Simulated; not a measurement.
The calculation used DFT PBE, scalar-relativistic, plane waves, PAW. All cells share a 420 eV cutoff and Γ-centred k meshes spaced at most about 0.3 Å⁻¹ (about 0.25 or finer for metals, 2π included). No spin polarisation.

All energies are static (0 K, no zero-point motion).

Two relaxed structures of In₃Se₂:

A.

```yaml
crystal:
  lattice:
    - [4.14538, 0.00000, 0.00000]
    - [-2.07269, 3.59000, 0.00000]
    - [0.00000, 0.00000, 10.61709]
  atoms:
    - { symbol: In, position: [0.00000, 0.00000, 0.35292] }
    - { symbol: In, position: [0.00000, 0.00000, 0.64708] }
    - { symbol: In, position: [0.00000, 0.00000, 0.00000] }
    - { symbol: Se, position: [0.33333, 0.66667, 0.21260] }
    - { symbol: Se, position: [0.66667, 0.33333, 0.78740] }
```

B.

```yaml
crystal:
  lattice:
    - [4.15954, 0.00000, 0.00000]
    - [-2.07977, 3.60227, 0.00000]
    - [0.00000, 0.00000, 10.30000]
  atoms:
    - { symbol: In, position: [0.66667, 0.33333, 0.14591] }
    - { symbol: In, position: [0.66667, 0.33333, 0.85409] }
    - { symbol: In, position: [0.33333, 0.66667, 0.50000] }
    - { symbol: Se, position: [0.00000, 0.00000, 0.28532] }
    - { symbol: Se, position: [0.00000, 0.00000, 0.71467] }
```

**Question.** Which form is favoured at zero pressure, and by what margin per atom?

**Answer.** They are level within the accuracy (5 meV/atom apart, with A the lower in these runs). A has space group P-3m1 (No. 164), 31.6 Å³/atom and no gap on its mesh; B has space group P-6m2 (No. 187), 30.9 Å³/atom and no gap. Counting Se atoms around In (those within 1.25 times the shortest such distance or 1.15 times the sum of covalent radii, 1.27 where that leaves under three; the shortest distance is added where it exceeds 1.18 times the sum of covalent radii; a slash parts the counts of unlike sites), A and B both have In 3/6 from 3.3 Å. Both come from invented guesses. The lowest form computed isn't among them: it has the anti-tetradymite type, space group R-3m (No. 166), 28.0 Å³/atom and lies 80 meV/atom below the best shown.

The k mesh leaves some 4 meV/atom of noise in the energy of each metallic cell. In P-3m1, P-6m2 an odd number of electrons in the primitive cell allows no gap without spin; a larger cell or a magnetic state could open one. Cells relaxed within their symmetry can be saddle points. Some types were kept out of the candidates beforehand, so the set may lack a known form.
